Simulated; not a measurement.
# Run, CuF2

input.yaml

```yaml
crystal:
  lattice:
    - [5.1724573, 0.0, 0.0]
    - [0.0, 5.23477308, 0.0]
    - [-0.85869859, 0.0, 5.27315784]
  atoms:
    - { symbol: F, position: [0.07, 0.3317, 0.3447] }
    - { symbol: F, position: [0.93, 0.8317, 0.1553] }
    - { symbol: F, position: [0.93, 0.6683, 0.6553] }
    - { symbol: F, position: [0.07, 0.1683, 0.8447] }
    - { symbol: F, position: [0.4496, 0.7569, 0.4792] }
    - { symbol: F, position: [0.5504, 0.2569, 0.0208] }
    - { symbol: F, position: [0.5504, 0.2431, 0.5208] }
    - { symbol: F, position: [0.4496, 0.7431, 0.9792] }
    - { symbol: Cu, position: [0.2754, 0.0395, 0.2083] }
    - { symbol: Cu, position: [0.7246, 0.5395, 0.2917] }
    - { symbol: Cu, position: [0.7246, 0.9605, 0.7917] }
    - { symbol: Cu, position: [0.2754, 0.4605, 0.7083] }
  symmetry: { tolerance: 0.0003 }
kpoints:
  mp_grid: { grid: [5, 5, 5], shift: [0, 0, 0] }
  band_path:
    path:
      - [0.0, 0.0, 0.0]
      - [0.0, 0.5, 0.0]
      - [0.0, 0.5, 0.5]
      - [0.0, 0.0, 0.5]
      - [0.0, 0.0, 0.0]
      - [-0.5, 0.0, 0.5]
      - [-0.5, 0.5, 0.5]
      - [0.0, 0.5, 0.0]
      - [-0.5, 0.5, 0.0]
      - [-0.5, 0.0, 0.0]
      - [0.0, 0.0, 0.0]
    npoints: 6
magnetization:
  spin_polarized: false
scf:
  occupations: { method: fermi_dirac, width: 0.0714 }
  lower_state_search: "off"
  max_iter: 200
hamiltonian:
  pseudopotentials: { kind: paw }
  xc: lda
  hubbard:
    projectors: all-electron-ortho-atomic
    sites: [{ species: Cu, l: d, u_eff: 1.38 }]
basis:
  ecutwfc: 420
  fft_grid_basis: typed
output:
  forces: true
  stress: true
  eigenvalues: true
  bader: true
  populations: true
  elf: true
  write_potential: true
  volumetric_format: npy
  dos:
    e_range: [-12, 8]
    de: 0.05
    projected: { site_lists: { Cu: [Cu], F: [F] } }
checkpoint:
  read: saved_state
```

The run starts from an earlier solution of this cell. 

Output (shortened):

```
F: projections on atomic orbitals take those of the free atom [He] 2s2 2p5, of charge +0.00 (hamiltonian.pseudopotentials.projection_atoms); the dataset's partial waves leave at most 1.6e-8 of an orbital's norm unspanned inside its sphere
Cu: projections on atomic orbitals take those of the free atom [Ne] 3s2 3p6 3d10 4s1, of charge +0.00 (hamiltonian.pseudopotentials.projection_atoms); the dataset's partial waves leave at most 2.0e-6 of an orbital's norm unspanned inside its sphere
Pseudopotentials: kind: paw
Pseudopotential: F, paw, valence charge 7, recommended cutoff 420 eV (normal), F.paw
Pseudopotential: Cu, paw, valence charge 19, recommended cutoff 420 eV (normal), Cu.paw
Functional definition: SPW92
  exchange = slater_x
  correlation = pw_c
Crystal: 12 atoms, lattice volume = 142.779 Å³
Basis set: ecut = 420 eV, 2813 PW (Γ)
Bands: 80, of which v1, the nominal top of the filled ones, is band 66 counted from 1 (65 counted from 0)
Symmetry: 4 space group operations
Space group: P21/c (ITA 14), of the structure as read, at distance tolerance 1.6e-3 Å
k-points: 39 of 125
Initial density: read from a saved state, or passed on in memory by an earlier SCF of this step, an earlier step, the calling program or the single point that the run made first
Functional: x = slater, c = lda
SCF iter   1: F=—  Δρ=1.98e-2  dr2=3.34e-2
SCF iter   2: F=—  Δρ=8.23e-4  dr2=4.16e-4
SCF iter   3: F=—  Δρ=9.12e-4  dr2=8.67e-4
SCF iter   4: F=—  Δρ=4.37e-4  dr2=1.61e-4
SCF iter   5: F=—  Δρ=2.96e-4  dr2=1.06e-4
SCF iter   6: F=—  Δρ=1.98e-4  dr2=4.40e-5
SCF iter   7: F=—  Δρ=1.26e-4  dr2=1.69e-5
SCF iter   8: F=—  Δρ=7.72e-5  dr2=5.29e-6
SCF iter   9: F=—  Δρ=4.04e-5  dr2=1.15e-6
SCF iter  10: F=—  Δρ=3.23e-5  dr2=1.10e-6
SCF iter  11: F=—  Δρ=2.52e-5  dr2=8.43e-7
SCF iter  12: F=—  Δρ=1.34e-5  dr2=2.30e-7
SCF iter  13: F=-32563.6336 eV  Δρ=9.85e-6  dr2=7.22e-8
Free energy (F): -32563.6336 eV
Harris-Foulkes:  -32563.6336 eV  (|F-HF|=4.00e-8)
Internal energy: -32563.3485 eV  (E = F + TS)
E sigma→0 (E₀):  -32563.4910 eV
Entropy (-TS):   -0.2850 eV (-23.754 meV/atom)
Fermi energy:    4.5350 eV
--- Forces (eV/Å), atoms counted from 1 ---
  atom   1  F     -0.1191    -0.1018     0.0281
  atom   2  F      0.1191    -0.1018    -0.0281
  atom   3  F      0.1191     0.1018    -0.0281
  atom   4  F     -0.1191     0.1018     0.0281
  atom   5  F     -0.1626    -0.1043    -0.1552
  atom   6  F      0.1626    -0.1043     0.1552
  atom   7  F      0.1626     0.1043     0.1552
  atom   8  F     -0.1626     0.1043    -0.1552
  atom   9  Cu    -0.4421    -0.1932    -0.4050
  atom  10  Cu     0.4421    -0.1932     0.4050
  atom  11  Cu     0.4421     0.1932     0.4050
  atom  12  Cu    -0.4421     0.1932    -0.4050
--- Stress (GPa, compression-positive) ---
      -16.0777       0.0000       0.2848
        0.0000     -17.7631       0.0000
        0.2848       0.0000     -14.8678
  P = ⅓ Tr σ = -16.2362 GPa (-162.362 kbar)
--- Bader charges: 12 sites ---
  site symbol  charge [e]  shift [e]
     0      F     -0.6056     0.0010
     1      F     -0.6056     0.0010
     2      F     -0.6056     0.0010
     3      F     -0.6056     0.0010
     4      F     -0.6539     0.0004
     5      F     -0.6539     0.0004
     6      F     -0.6539     0.0004
     7      F     -0.6539     0.0004
     8     Cu      1.2595     0.0006
     9     Cu      1.2595     0.0006
    10     Cu      1.2595     0.0006
    11     Cu      1.2595     0.0006
```

Origin: a known structure type with other elements, at an estimated volume, so it need not be a known compound. Caveats: many states at the Fermi level without spin polarisation, so a magnetic state may lie lower; a Hubbard term without moments, so a magnetic state may lie lower; atoms or cell far from equilibrium.

Timing: the run behind this (12 atoms in its input) needed 83 s of wall time on one thread (processor not recorded). The program was a development build.
